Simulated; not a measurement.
ScAs, DFT, PBE, all-electron PAW with datasets made for the crystal, scalar-relativistic, run on 1 thread of Arm Neoverse V2 on a shared host.

The structure comes from a relaxation in the same program, started in the rocksalt type. Whether it is a known phase or the ground state wasn't checked. The listed cell was then made from it by scaling, straining or moving an atom.

Command: `dft run input.yaml --threads 1 --pin off --max-ram 2048MiB --backend cpu --events-out ev --progress --plain --runs-dir out`

```yaml
crystal:
  lattice:
    - [0.0, 2.7628535789, 2.7009230753]
    - [2.7628535789, 0.0, 2.7009230753]
    - [2.7628535789, 2.7628535789, 0.0]
  atoms:
    - { symbol: Sc, position: [0.0, 0.0, 0.0] }
    - { symbol: As, position: [0.5, 0.5, 0.5] }
kpoints:
  mp_grid: { grid: [13, 13, 13] }
scf:
  occupations: { method: fermi_dirac, width: 0.03 }
hamiltonian:
  xc: pbe
  pseudopotentials: { kind: all_electron, datasets: crystal }
output:
  forces: true
  stress: true
  eigenvalues: true
  efg: { contact_densities: true }
```

**Question.** How large is the problem that the program sets up?

**Answer.** 196 irreducible k-points, 331 plane waves at Γ, 12 bands.

**Question.** Estimate the wall time.

**Answer.** 24 s of wall time for 9 SCF iterations. Times on shared machines scatter by tens of per cent.

**Question.** And the same cell and mesh by LAPW (all electrons), asked for forces, stress, eigenvalues, on the same hardware?

**Answer.** 32 s.

**Question.** And the same cell and mesh by frozen-core PAW, asked for forces, stress, eigenvalues, efg, on the same hardware?

**Answer.** 7 s.
